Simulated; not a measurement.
Level of theory: DFT PBE, scalar-relativistic, plane waves, PAW. Each cell gets a short relaxation within its symmetry: 420 eV, a coarse mesh through Γ, smearing of 0.2 eV, at most 16 steps to 0.08 eV/Å and 0.8 GPa. No spin polarisation. Energies are free energies per atom, good to about 0.1 eV/atom between metallic cells, end volumes are rough, and groups of ends are read at 0.1 Å.

The elements of Na3ScTlP3 can share one set of fixed sites in R-3m (No. 166) in more than one way. Two unrelaxed cells with guessed sizes:

First order: Na on 9e; Sc on 3a; Tl on 3b; P on 9d.

Space group R-3m:H (No. 166). a = 6.900 Å, b = 6.900 Å, c = 14.513 Å, α = 90.00°, β = 90.00°, γ = 120.00°
```tsv
atom	site	symmetry	x	y	z
Na	9e	.2/m	0.1667	0.3333	0.3333
Sc	3a	-3m	0.0000	0.0000	0.0000
Tl	3b	-3m	0.3333	0.6667	0.1667
P	9d	.2/m	0.1667	0.3333	0.8333
```

Second order: Na on 9e; Sc on 3b; Tl on 3a; P on 9d.

Space group R-3m:H (No. 166). a = 6.651 Å, b = 6.651 Å, c = 14.257 Å, α = 90.00°, β = 90.00°, γ = 120.00°
| atom | site | symmetry | x | y | z |
| --- | --- | --- | --- | --- | --- |
| Na | 9e | .2/m | 0.1667 | 0.3333 | 0.3333 |
| Sc | 3b | -3m | 0.3333 | 0.6667 | 0.1667 |
| Tl | 3a | -3m | 0.0000 | 0.0000 | 0.0000 |
| P | 9d | .2/m | 0.1667 | 0.3333 | 0.8333 |

**Question.** Which order of the elements ends lower, and by how much?

**Answer.** The first ends lower, by about 0.24 eV/atom. Both keep their space group. The first ends at 21.8 Å³/atom with a = 7.152 Å, c = 11.828 Å. Around Na lie 2 Tl at 2.85 Å, 4 P at 2.85 Å, 2 Sc at 3.58 Å and 4 Na at 3.58 Å; Sc is surrounded by 6 P at 2.85 Å and 6 Na at 3.58 Å; Tl has 6 Na at 2.85 Å; around P lie 4 Na at 2.85 Å and 2 Sc at 2.85 Å. The second ends at 21.0 Å³/atom with a = 5.969 Å, c = 16.338 Å. Around Na lie 2 Tl at 2.98 Å, 4 Na at 2.98 Å, 2 Sc at 3.22 Å and 4 P at 3.22 Å; around Sc lie 6 P at 2.98 Å and 6 Na at 3.22 Å; around Tl lie 6 Na at 2.98 Å and 6 P at 3.22 Å; P is surrounded by 2 Sc at 2.98 Å, 4 P at 2.98 Å, 2 Tl at 3.22 Å and 4 Na at 3.22 Å.

These runs have no spin–orbit coupling, which can matter for Tl. Both are trial structures, held by their symmetry.

Of two of the runs behind this (PBE cell relaxation; inputs of 8 atoms), the shorter took 5.3 s of wall time and the longer 7.8 s, on one thread of AMD EPYC 9R45 (Zen 5). Launch command: `dft run input.yaml --threads 1 --pin off --max-ram 2560MiB --backend cpu --events-out ev --progress --plain --runs-dir out`. The hosts were shared, and the program was a development build.
